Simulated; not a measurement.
Theory: DFT PBE, scalar-relativistic, plane waves, PAW. Cutoff 420 eV, Γ-centred meshes of about 0.25 Å⁻¹ or finer for metals and 0.3 Å⁻¹ for insulators (2π included), Gaussian smearing. No spin polarisation.

Relaxed structures of Ga2SeS3, with energies over the first row. Coordination counts S atoms around Ga and Se (those within 1.25 times the shortest such distance or 1.15 times the sum of covalent radii; a plus sign parts nearer from farther groups; the shortest distance is added where it exceeds 1.18 times the sum of covalent radii; a slash parts the counts of unlike sites).

| # | form | sites | V (Å³/atom) | coordination | ΔE (meV/atom) |
| --- | --- | --- | --- | --- | --- |
| 1 | P3m1 | Ga 1b, 1b; Se 1a; S 1a, 1c, 1c | 27.2 | Ga 3, Se 1 | 0 |
| 2 | I4/mmm | Ga 4e; Se 2b; S 4e, 2a | 19.0 | Ga 5+1, Se 4+2 | 201 |

A further structure, relaxed alike:

```cif
data_structure
_symmetry_space_group_name_H-M 'P3m1'
_symmetry_Int_Tables_number 156
_cell_length_a 3.5299
_cell_length_b 3.5299
_cell_length_c 14.3785
_cell_angle_alpha 90.000
_cell_angle_beta 90.000
_cell_angle_gamma 120.000
_cell_volume 155.16
loop_
_atom_site_label
_atom_site_type_symbol
_atom_site_symmetry_multiplicity
_atom_site_Wyckoff_symbol
_atom_site_fract_x
_atom_site_fract_y
_atom_site_fract_z
_atom_site_occupancy
Ga1 Ga 1 c 0.66667 0.33333 0.40382 1
Ga2 Ga 1 b 0.33333 0.66667 0.14046 1
Se1 Se 1 b 0.33333 0.66667 0.75434 1
S1 S 1 a 0.00000 0.00000 0.47980 1
S2 S 1 c 0.66667 0.33333 0.24902 1
S3 S 1 a 0.00000 0.00000 0.05757 1
```

Problem. Place it among the others.

Solution. It falls between rows 1 and 2, 135 meV/atom above row 1, with space group P3m1 (No. 156) and 25.9 Å³/atom. Counting S atoms around Ga and Se, this cell has Ga 4/6, Se 6 from 4.4 Å and row 1 has Ga 3, Se 1. Around Ga on its first site lie 4 S at 2.23–2.31 Å; Ga on its second site has 3 S at 2.36 Å and 3 S at 2.57 Å; around Se lie 6 Se at 3.53 Å (long against covalent radii, as for large ions); S on its first site has 3 Ga at 2.31 Å; 2 more sites not described.

Weakly bound directions are ill-defined at this level, which has no dispersion term (P3m1 at 27.2 Å³/atom, P3m1 at 25.9 Å³/atom), and this can change margins and order among such cells. With atoms moved at random, row 1 (by 46 meV/atom) fell into a lower structure. Row 2 and the further cell had no clear such test and can be saddle points.

Wall time of the runs, where recorded: PBE cell relaxation (3 runs, 6 atoms), 66 s to 5.9 min each on one thread; PBE phonon run, 12 min on 3 threads. They ran on Intel Xeon Platinum 8259CL (Skylake/Cascade Lake). Launch command of the longest: `dft run input.yaml --threads 3 --pin off --max-ram 7680MiB --backend cpu --events-out ev --progress --plain --runs-dir out`. Each time covers all that its run computed. The hosts were shared, so the times are rough. The program was a development build.
